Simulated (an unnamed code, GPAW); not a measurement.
BaO: GLLB-SC, run from Python

These are simulated results from GPAW 26.7.0, not measurements. The cell was built from a prototype and was relaxed with r2SCAN in plane waves (unnamed code). Not every such cell is a known phase. All runs are without spin polarisation.

The symmetry is P6_3/mmc (No. 194, hexagonal); a = 4.538 Å, c = 5.577 Å in the conventional setting, 24.87 Å³ an atom. Ba is surrounded by 5 O at 2.62–2.79 Å; O is surrounded by 5 Ba at 2.62–2.79 Å.

GLLB-SC is a model potential. Its fundamental gap is the Kohn-Sham gap plus a derivative discontinuity, which the script evaluates at the band edges among the listed k points. Its total energy isn't variational and serves nothing here.

run.py reads:

```python
import json
from ase import Atoms
from gpaw import GPAW, PW, FermiDirac

atoms = Atoms(['Ba', 'Ba', 'O', 'O'],
              cell=[[4.53847327, 0.0, 0.0], [-2.26923664, 3.93043315, 0.0], [0.0, 0.0, 5.57733844]],
              scaled_positions=[[0.333333333, 0.666666667, -0.062410063], [0.666666667, 0.333333333, 0.437589937], [0.333333333, 0.666666667, 0.437410063], [0.666666667, 0.333333333, 0.937410063]],
              pbc=True)
calc = GPAW(mode=PW(400), xc='GLLBSC', kpts={'size': (6, 6, 4), 'gamma': True},
            occupations=FermiDirac(0.02), maxiter=100, legacy_gpaw=True, txt='gpaw.txt')
atoms.calc = calc
res = {'energy': atoms.get_potential_energy(force_consistent=True)}
res['electrons'] = calc.get_number_of_electrons()
res['k'] = calc.get_ibz_k_points().tolist()
res['levels'] = [calc.get_eigenvalues(kpt=i).tolist() for i in range(len(res['k']))]
points = [[0.0, 0.0, 0.0], [0.5, 0.0, 0.0], [0.333333, 0.333333, 0.0], [0.0, 0.0, 0.5], [0.5, 0.0, 0.5], [0.333333, 0.333333, 0.5]]
bands = calc.fixed_density(kpts=points, symmetry='off', nbands=round(res['electrons']) // 2 + 6, convergence={'bands': -2}, txt='bands.txt')
res['points'] = [bands.get_eigenvalues(kpt=i).tolist() for i in range(len(points))]
homo, lumo = bands.get_homo_lumo()
potential = calc.hamiltonian.xc.response.calculate_discontinuity_potential(homo, lumo)
res['discontinuity'] = bands.hamiltonian.xc.response.calculate_discontinuity(potential)
json.dump(res, open('results.json', 'w'))
print('free energy (eV):', round(res['energy'], 5))
```

Command: `python run.py`.

The log gpaw.txt, trimmed of paths, versions and times, then the last line on the terminal. An iter line gives the energy in eV and the logarithms of the changes of orbitals (plane waves alone) and density (c: converged):

```
___ ___ ___ _ _ _
 |   |   |_  | | | |

 | | | | | . | | | |

 |__ |  _|___|_____|  26.7.0
 |___|_|

Input parameters:
  kpts: {gamma: True,
         size: (6, 6, 4)}
  maxiter: 100
  mode: {ecut: 400.0,
         name: pw}
  occupations: {fixmagmom: False,
                name: fermi-dirac,
                width: 0.02}
  xc: GLLBSC

System changes: positions, numbers, cell, pbc, initial_charges, initial_magmoms

Initialize ...

species:
  Ba:
    name:    Barium
    Z:       56.0
    valence: 10
    core:    46
    charge:  0.0  # [|e|]
    compensation charges:
      type: gauss
      rc: 0.37  # [Å]
      lmax: 2
    cutoffs:
      filter: 2.06  # [Å]
      core: 2.33  # [Å]
    projectors
    | kind |    occ | energy [eV] | rcut [Å] |

    |------|--------|-------------|----------|

    |   5s |  2.000 |     -33.195 |    1.164 |

    |   6s |  2.000 |      -4.543 |    1.164 |

    |   5p |  6.000 |     -18.426 |    1.164 |

    |    p |        |       0.000 |    1.164 |

    |    d |        |       0.000 |    1.164 |

    |    d |        |      27.211 |    1.164 |

    Using partial waves for Ba as LCAO basis

  O:
    name:    Oxygen
    Z:       8.0
    valence: 6
    core:    2
    charge:  0.0  # [|e|]
    compensation charges:
      type: gauss
      rc: 0.21  # [Å]
      lmax: 2
    cutoffs:
      filter: 1.17  # [Å]
      core: 0.83  # [Å]
    projectors
    | kind |    occ | energy [eV] | rcut [Å] |

    |------|--------|-------------|----------|

    |   2s |  2.000 |     -28.986 |    0.688 |

    |   2p |  4.000 |     -13.358 |    0.598 |

    |    s |        |      -1.774 |    0.688 |

    |    p |        |      13.853 |    0.598 |

    |    d |        |       0.000 |    0.619 |

    Using partial waves for O as LCAO basis

Reference energy: -446448.688171  # eV

Spin-paired calculation

Convergence criteria:
 Maximum [total energy] change in last 3 cyles: 0.0005 eV / valence electron
 Maximum integral of absolute [dens]ity change: 0.0001 electrons / valence electron
 Maximum integral of absolute [eigenst]ate change: 4e-08 eV^2 / valence electron
 Maximum number of scf [iter]ations: 100
 (Square brackets indicate name in SCF output, whereas a 'c' in
 the SCF output indicates the quantity has converged.)

Symmetries present (total): 2

  ( 1  1  0)  ( 1  0  0)
  ( 0 -1  0)  ( 0  1  0)
  ( 0  0  1)  ( 0  0  1)

144 k-points: 6 x 6 x 4 Monkhorst-Pack grid + [1/12,1/12,1/8]
47 k-points in the irreducible part of the Brillouin zone
       k-points in crystal coordinates                weights
   0:     0.00000000    0.00000000    0.00000000          1/144
   1:     0.00000000    0.00000000    0.25000000          2/144
   2:     0.00000000    0.00000000    0.50000000          1/144
   3:     0.16666667   -0.33333333    0.00000000          2/144
   4:     0.16666667   -0.33333333    0.25000000          4/144
   5:     0.16666667   -0.33333333    0.50000000          2/144
   6:     0.16666667   -0.16666667   -0.25000000          4/144
   7:     0.16666667   -0.16666667    0.00000000          4/144
   8:     0.16666667   -0.16666667    0.25000000          4/144
   9:     0.16666667   -0.16666667    0.50000000          4/144
          ...
  46:     0.50000000    0.50000000    0.50000000          2/144

Wave functions: Plane wave expansion
  Cutoff energy: 400.000 eV
  Number of coefficients (min, max): 1784, 1842
  Pulay-stress correction: 0.000000 eV/Ang^3 (de/decut=0.000000)
  Using FFTW library
  ScaLapack parameters: grid=1x1, blocksize=None
  Wavefunction extrapolation:
    Improved wavefunction reuse through dual PAW basis

Occupation numbers: Fermi-Dirac:
  width: 0.0200  # eV

Eigensolver
   Davidson(niter=2)

Densities:
  Coarse grid: 21*21*27 grid
  Fine grid: 42*42*54 grid
  Total Charge: 0.000000

Density mixing:
  Method: separate
  Backend: msr1
  Linear mixing parameter: 0.05
  old densities: 10
  Width of damping distribution: 1.1
  Damping of long wavelength oscillations: 20

Hamiltonian:
  XC and Coulomb potentials evaluated on a 42*42*54 grid
  Using the GLLBSC Exchange-Correlation functional
  External potential:
    NoExternalPotential

XC parameters: GLLBSC functional being used consists of
  -----------------------------------------------------------------------
  | Weight | Module     | Description                                   |

  -----------------------------------------------------------------------
  |  1.000 | SCREENING  | GGA_X_PBE_SOL with 2 nearest neighbor stencil |

  |  1.000 | RESPONSE   | eps=0.0500 eV                                 |

  |  1.000 | XC         | GGA_C_PBE_SOL with 2 nearest neighbor stencil |

  -----------------------------------------------------------------------

Total number of cores used: 1

Number of atoms: 4
Number of atomic orbitals: 18
Number of bands in calculation: 18
Number of valence electrons: 32
Bands to converge: occupied

... initialized

Initializing position-dependent things.

Density initialized from atomic densities
Creating initial wave functions:
  18 bands from LCAO basis set
Positions:
   0 Ba    -0.000000    2.620289   -0.348082    ( 0.0000,  0.0000,  0.0000)
   1 Ba     2.269237    1.310144    2.440587    ( 0.0000,  0.0000,  0.0000)
   2 O     -0.000000    2.620289    2.439584    ( 0.0000,  0.0000,  0.0000)
   3 O      2.269237    1.310144    5.228253    ( 0.0000,  0.0000,  0.0000)

Unit cell:
           periodic     x           y           z      points  spacing
  1. axis:    yes    4.538473    0.000000    0.000000    21     0.1872
  2. axis:    yes   -2.269237    3.930433    0.000000    21     0.1872
  3. axis:    yes    0.000000    0.000000    5.577338    27     0.2066

  Lengths:   4.538473   4.538473   5.577338
  Angles:   90.000000  90.000000 120.000000

Effective grid spacing dv^(1/3) = 0.2029

iter:   1   -33.336624
iter:   2   -28.888413   -0.64  -0.81
iter:   3   -22.094298   -0.54  -0.86
iter:   4   -21.043917   -0.77  -1.16
iter:   5   -22.197735   -1.16  -1.29
iter:   6   -20.451692   -1.29  -1.43
iter:   7   -20.352973   -1.91  -2.28
iter:   8   -20.656064   -2.69  -2.20
iter:   9   -20.581079   -3.59  -2.56
iter:  10   -20.546654   -3.71  -2.89
iter:  11   -20.573414   -4.70  -3.12
iter:  12   -20.572833   -5.26  -3.73
iter:  13   -20.577069c  -5.61  -3.64
iter:  14   -20.579957c  -5.86  -3.93
iter:  15   -20.578809c  -6.63  -4.41c
iter:  16   -20.578443c  -7.00  -4.62c
iter:  17   -20.577820c  -7.15  -4.97c
iter:  18   -20.578466c  -7.64c -4.89c

Converged after 18 iterations.

Energy contributions relative to reference atoms: (reference = -446448.688171)

Kinetic:         +3.022721
Potential:      +10.184856
External:        +0.000000
XC:             -32.793900
Entropy (-ST):   -0.000000
Local:           -0.992143
SIC:             +0.000000
--------------------------
Free energy:    -20.578466
Extrapolated:   -20.578466

GLLBSC response reference energy: 4.00787 eV (from HOMO)

Showing only first 2 kpts
 Kpt  Band  Eigenvalues  Occupancy
  0    14      3.42414    2.00000
  0    15      3.97861    2.00000
  0    16      7.65135    0.00000
  0    17     10.69078    0.00000

  1    14      2.93530    2.00000
  1    15      3.42455    2.00000
  1    16      8.10344    0.00000
  1    17     10.16305    0.00000

Fermi level: 5.34920

Gap: 3.644 eV
Transition (v -> c):
  (s=0, k=26, n=15, [0.33, 0.33, 0.00]) -> (s=0, k=0, n=16, [0.00, 0.00, 0.00])
Direct/indirect transitions are different
Direct gap: 3.673 eV
Transition at: (s=0, k=0, n=15, [0.00, 0.00, 0.00])

free energy (eV): -20.57847
```

The gap in the log is over the mesh alone; results.json adds the listed points. GLLB-SC gives a gap of 5.18 eV (3.644 eV Kohn-Sham over the listed points plus 1.534 eV discontinuity). On the same cell, plane-wave PBE (unnamed code, 6×6×6 k points and the special points) gives a gap of 2.28 eV and r2SCAN a gap of 2.53 eV; on shared hosts these took about 8 and 21 core-seconds on the 4-atom cell. Spin-orbit coupling, left out in all these runs, can cut or reorder the gap by tenths of an eV, up to about 1 eV with Pb or Bi.

Spin-orbit coupling is left out.
